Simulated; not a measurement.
A relaxation computed with an electronic-structure code, from input to last step.

```yaml
crystal:
  lattice:
    - [4.3432708968, 0.0, 0.0]
    - [-2.1716354484, 3.7613829322, 0.0]
    - [0.0, 0.0, 4.5838717257]
  atoms:
    - { symbol: Bi, position: [0.0, 0.0, 0.0] }
    - { symbol: Pt, position: [0.0, 0.0, 0.5] }
    - { symbol: Pt, position: [0.3333333333, 0.6666666667, 0.0] }
    - { symbol: Pt, position: [0.6666666667, 0.3333333333, 0.0] }
basis:
  ecutwfc: 420
kpoints:
  mp_grid: { grid: [6, 6, 4] }
hamiltonian:
  xc: pbe
scf:
  occupations: { method: gaussian, width: 0.1 }
  lower_state_search: "off"
output:
  forces: true
  stress: true
  eigenvalues: true
relax:
  adjacent_minimum: "off"
  f_tol: 0.04
  max_steps: 70
  cell: { stress_tol: 0.4 }
```

```bash
dft run input.yaml --threads 1 --pin off --max-ram 2560MiB --backend cpu --events-out ev --progress --plain --runs-dir out
```

These are results of DFT PBE, scalar-relativistic, plane waves, PAW, not measurements.

Of 8 frames 8 are shown, positions in Å and forces in eV/Å; the SCF threshold varies from step to step. Steps run on the plane waves of an earlier cell, with a Pulay correction in the pressure. The basis is chosen afresh for the last frame, the zero of the energies, and at times for earlier ones too; energy and pressure step there, also at an unchanged geometry. Here that happened at step 6 (-13 meV/atom, 1.1 GPa); the frames before carry an error of that size.

```xyz
4
Lattice="4.3433 0.0000 0.0000 -2.1716 3.7614 0.0000 0.0000 0.0000 4.5839" Properties=species:S:1:pos:R:3:forces:R:3 pbc="T T T" step=1 free_energy_over_end_meV_per_atom=1113.51 pressure_GPa=68.01
Bi    0.0000    0.0000    0.0000    0.0000    0.0000    0.0000
Pt    0.0000    0.0000    2.2919    0.0000    0.0000    0.0000
Pt    0.0000    2.5076    0.0000    0.0000    0.0000    0.0000
Pt    2.1716    1.2538    0.0000    0.0000    0.0000    0.0000
4
Lattice="4.5507 0.0000 0.0000 -2.2753 3.9410 0.0000 0.0000 0.0000 4.8073" Properties=species:S:1:pos:R:3:forces:R:3 pbc="T T T" step=2 free_energy_over_end_meV_per_atom=318.32 pressure_GPa=26.98
Bi    0.0000    0.0000    0.0000    0.0000    0.0000    0.0000
Pt    0.0000    0.0000    2.4037    0.0000    0.0000    0.0000
Pt    0.0000    2.6273    0.0000    0.0000    0.0000    0.0000
Pt    2.2753    1.3137    0.0000    0.0000    0.0000    0.0000
4
Lattice="4.6985 0.0000 0.0000 -2.3492 4.0690 0.0000 0.0000 0.0000 5.0102" Properties=species:S:1:pos:R:3:forces:R:3 pbc="T T T" step=3 free_energy_over_end_meV_per_atom=62.55 pressure_GPa=8.75
Bi    0.0000    0.0000    0.0000    0.0000    0.0000    0.0000
Pt    0.0000    0.0000    2.5051    0.0000    0.0000    0.0000
Pt    0.0000    2.7127    0.0000    0.0000    0.0000    0.0000
Pt    2.3492    1.3563    0.0000    0.0000    0.0000    0.0000
4
Lattice="4.8120 0.0000 0.0000 -2.4060 4.1673 0.0000 0.0000 0.0000 5.2098" Properties=species:S:1:pos:R:3:forces:R:3 pbc="T T T" step=4 free_energy_over_end_meV_per_atom=16.27 pressure_GPa=-1.33
Bi    0.0000    0.0000    0.0000    0.0000    0.0000    0.0000
Pt    0.0000    0.0000    2.6049    0.0000    0.0000    0.0000
Pt    0.0000    2.7782    0.0000    0.0000    0.0000    0.0000
Pt    2.4060    1.3891    0.0000    0.0000    0.0000    0.0000
4
Lattice="4.7864 0.0000 0.0000 -2.3932 4.1451 0.0000 0.0000 0.0000 5.1929" Properties=species:S:1:pos:R:3:forces:R:3 pbc="T T T" step=5 free_energy_over_end_meV_per_atom=14.76 pressure_GPa=0.12
Bi    0.0000    0.0000    0.0000    0.0000    0.0000    0.0000
Pt    0.0000    0.0000    2.5964    0.0000    0.0000    0.0000
Pt    0.0000    2.7634    0.0000    0.0000    0.0000    0.0000
Pt    2.3932    1.3817    0.0000    0.0000    0.0000    0.0000
4
Lattice="4.7864 0.0000 0.0000 -2.3932 4.1451 0.0000 0.0000 0.0000 5.1929" Properties=species:S:1:pos:R:3:forces:R:3 pbc="T T T" step=6 free_energy_over_end_meV_per_atom=1.30 pressure_GPa=1.19
Bi    0.0000    0.0000    0.0000    0.0000    0.0000    0.0000
Pt    0.0000    0.0000    2.5964    0.0000    0.0000    0.0000
Pt    0.0000    2.7634    0.0000    0.0000    0.0000    0.0000
Pt    2.3932    1.3817    0.0000    0.0000    0.0000    0.0000
4
Lattice="4.8025 0.0000 0.0000 -2.4013 4.1591 0.0000 0.0000 0.0000 5.2183" Properties=species:S:1:pos:R:3:forces:R:3 pbc="T T T" step=7 free_energy_over_end_meV_per_atom=0.10 pressure_GPa=0.19
Bi    0.0000    0.0000    0.0000    0.0000    0.0000    0.0000
Pt    0.0000    0.0000    2.6092    0.0000    0.0000    0.0000
Pt    0.0000    2.7727    0.0000    0.0000    0.0000    0.0000
Pt    2.4013    1.3864    0.0000    0.0000    0.0000    0.0000
4
Lattice="4.8025 0.0000 0.0000 -2.4013 4.1591 0.0000 0.0000 0.0000 5.2183" Properties=species:S:1:pos:R:3:forces:R:3 pbc="T T T" step=8 free_energy_over_end_meV_per_atom=0.00 pressure_GPa=0.18
Bi    0.0000    0.0000    0.0000    0.0000    0.0000    0.0000
Pt    0.0000    0.0000    2.6092    0.0000    0.0000    0.0000
Pt    0.0000    2.7727    0.0000    0.0000    0.0000    0.0000
Pt    2.4013    1.3864    0.0000    0.0000    0.0000    0.0000
```

The start puts this composition into another compound's structure type, which needn't suit it. The cell swells from 18.7 to 26.1 Å³ an atom, so the end can be far from any stable crystal. At the end the space group is P6/mmm (tolerance 0.05 Å).

Time: 120 s on 1 thread of Intel(R) Xeon(R) Processor @ 2.50GHz (Skylake/Cascade Lake), on a shared host, peak memory 0.43 GiB.

The k mesh is coarse. Spin–orbit coupling is left out, which can shift energies with elements as heavy as these.